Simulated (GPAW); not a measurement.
CoTe2:

```
Co Te
1.0
     3.84906    0.00000    0.00000
    -1.92453    3.33339    0.00000
     0.00000    0.00000    6.20934
Co Te
1 2
Direct
  0.00000 0.00000 0.00000
  0.33333 0.66667 0.25200
  0.66667 0.33333 0.74800
```

Measurements of this composition are mostly on another form, of space group No. 58.

Base run:

| Item | Value |
| --- | --- |
| Program | GPAW 26.7.0 |
| Functional | PBEsol |
| Potentials or basis | PAW data sets generated in the run's folder for this functional |
| Cutoff | 600 eV |
| Basis | pw |
| k mesh | 6 × 6 × 3 |
| Occupations | gaussian, width 0.05 eV |
| Spin | collinear spin, ferromagnetic start |
| Starting moments | [2.0, 0.0, 0.0] μB |
| Hubbard terms | Co d U = 3 eV |

Its results: band gap on the k mesh none (metal or under the smearing width); pressure -10.6 GPa; net moment 0.16 μB per cell; largest force 1.397 eV/Å.

Question: The run is repeated on the same cell with these changes: spin from collinear spin, ferromagnetic start to collinear spin, random start; moments at the start from [2.0, 0.0, 0.0] to [0.28, 0.0, 0.0]. What comes out?

Answer: Band gap on the k mesh none (metal or under the smearing width); pressure -11.9 GPa; net moment 0.00 μB per cell; largest force 1.635 eV/Å.

Caveats: this functional lacks dispersion, which binds the layers, so the pressure and a relaxed spacing across them are unreliable; the U is typed as a test and isn't derived for this compound; forces of over 1 eV/Å show positions far from the minimum, so gaps and moduli don't describe the material at rest.

Timing: of two timed runs behind this (PBEsol+U single point; inputs of 3 atoms), the shorter took 1.8 min of wall time and the longer 2.5 min, on one thread of Arm Neoverse V2. The hosts were shared, so the times are rough.
